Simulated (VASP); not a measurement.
# TiO₂: self-consistent run

TiO₂, molecule in box, 3 atoms in the cell. RevPBE; PAW potentials O, Ti_sv (PBE set).

The cell is changed on purpose: last atom moved by 0.05 Å along z.

What the run is for: energy.

## Input

INCAR:
```
SYSTEM = TiO2
ADDGRID = .False.
ALGO = Normal
EDIFF = 1E-6
EFERMI = MIDGAP
ENCUT = 720
GGA = RE
GGA_COMPAT = .False.
ISIF = 0
ISMEAR = 0
LASPH = .True.
LCHARG = .False.
LREAL = .False.
LWAVE = .False.
NBANDS = 34
NELM = 120
NELMDL = -8
PREC = Accurate
SIGMA = 0.03
```

KPOINTS:
```
k-points
0
Gamma
  1 1 1
```

POSCAR:
```
TiO2
1.0
   11.0000000000      0.0000000000      0.0000000000
    0.0000000000     11.0000000000      0.0000000000
    0.0000000000      0.0000000000     11.0000000000
O Ti
2 1
Direct
    0.5910500000      0.5664909100      0.5585818200
    0.4113136400      0.4423454500      0.4476000000
    0.5195954500      0.4373272700      0.5528545400
```

Commands:
```
cat potpaw_PBE.64/O/POTCAR potpaw_PBE.64/Ti_sv/POTCAR > POTCAR
mpirun -np 1 vasp_gam > vasp.out
```

## Result

- Gap on the mesh (eV): 2.213
- Fermi level (eV): -4.335

Levels at the zone centre (eV from the valence top there):

| 1 | 2 | 3 |
|---|---|---|
| -1.018 | 0.000 | 2.213 |

The largest force is 1.680 eV/A.

VASP 6.6.1 took 192 s on 1 core (Intel Xeon 6975P-C (Granite Rapids)), a shared host.
